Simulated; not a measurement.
Theory: DFT PBE, scalar-relativistic, plane waves, PAW, and for the lanthanide a 4f-in-core norm-conserving potential. All cells share a 660 eV cutoff and Γ-centred k meshes spaced at most about 0.3 Å⁻¹ (about 0.25 or finer for metals, 2π included). No spin polarisation.

Temperature and zero-point effects are left out.

Question: Order these relaxed structures of Pr3F by energy, lowest first, with the energy over the lowest of them.
1.

```cif
data_structure
_symmetry_space_group_name_H-M 'Pm-3m'
_symmetry_Int_Tables_number 221
_cell_length_a 4.8777
_cell_length_b 4.8777
_cell_length_c 4.8777
_cell_angle_alpha 90.000
_cell_angle_beta 90.000
_cell_angle_gamma 90.000
_cell_volume 116.05
loop_
_atom_site_label
_atom_site_type_symbol
_atom_site_symmetry_multiplicity
_atom_site_Wyckoff_symbol
_atom_site_fract_x
_atom_site_fract_y
_atom_site_fract_z
_atom_site_occupancy
Pr1 Pr 3 c 0.00000 0.50000 0.50000 1
F1 F 1 a 0.00000 0.00000 0.00000 1
```

2.

```cif
data_structure
_symmetry_space_group_name_H-M 'P6_3/mmc'
_symmetry_Int_Tables_number 194
_cell_length_a 9.0026
_cell_length_b 9.0026
_cell_length_c 3.4998
_cell_angle_alpha 90.000
_cell_angle_beta 90.000
_cell_angle_gamma 120.000
_cell_volume 245.65
loop_
_atom_site_label
_atom_site_type_symbol
_atom_site_symmetry_multiplicity
_atom_site_Wyckoff_symbol
_atom_site_fract_x
_atom_site_fract_y
_atom_site_fract_z
_atom_site_occupancy
Pr1 Pr 6 h 0.19666 0.39332 0.25000 1
F1 F 2 d 0.66667 0.33333 0.25000 1
```

Answer: 2 (0 meV/atom), 1 (404 meV/atom). Forms: cell 2 P6_3/mmc; cell 1 Pm-3m. Counting Pr atoms around F (those within 1.25 times the shortest such distance or 1.15 times the sum of covalent radii, 1.27 where that leaves under three; the shortest distance is added where it exceeds 1.18 times the sum of covalent radii): cell 2 has F 6; cell 1 has F 12 from 3.4 Å. Both come from invented guesses.

Cells relaxed within their symmetry can be saddle points. Some candidate types were left out of the draw beforehand, so a known form may be missing.

The lanthanide is trivalent by construction, without f bands, f moments or other valences.
